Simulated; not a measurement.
All numbers below come from DFT PBE, scalar-relativistic, plane waves, PAW. All cells share a 420 eV cutoff and Γ-centred k meshes spaced at most about 0.3 Å⁻¹ (about 0.25 or finer for metals, 2π included). No spin polarisation.

All energies are static (0 K, no zero-point motion).

Question: Order these relaxed structures of Ba2Be by energy, lowest first, with the energy over the lowest of them.
A.

```
Ba Be
1.0
    -3.99933    3.99933    3.78119
     3.99933   -3.99933    3.78119
     3.99933    3.99933   -3.78119
Ba Be
4 2
Direct
  0.69941 0.19941 0.89882
  0.80059 0.69941 0.50000
  0.19941 0.30059 0.50000
  0.30059 0.80059 0.10118
  0.25000 0.25000 0.00000
  0.75000 0.75000 0.00000
```

B.

```
Ba Be
1.0
     0.00000    3.98316    3.98316
     3.98316    0.00000    3.98316
     3.98316    3.98316    0.00000
Ba Be
2 1
Direct
  0.25000 0.25000 0.25000
  0.75000 0.75000 0.75000
  0.50000 0.50000 0.50000
```

Answer: A (0 meV/atom), B (46 meV/atom). Forms: A I4/mcm; B fluorite type, Fm-3m. Counting all near atoms (those within 1.25 times the shortest distance at each site; a plus sign parts nearer from farther groups): A has Ba 4+6, Be 10; B has Ba 4+6, Be 8. Both come from invented guesses. Shaken at random and relaxed again, A came back. Shaken at random and relaxed again, B came back. Even the lowest of the cells shown lies +0.42 eV/atom against the elements.

Cells without such a test can be saddle points. Some structure types and database cells were kept out of the candidates from the start, so a known form may be missing.
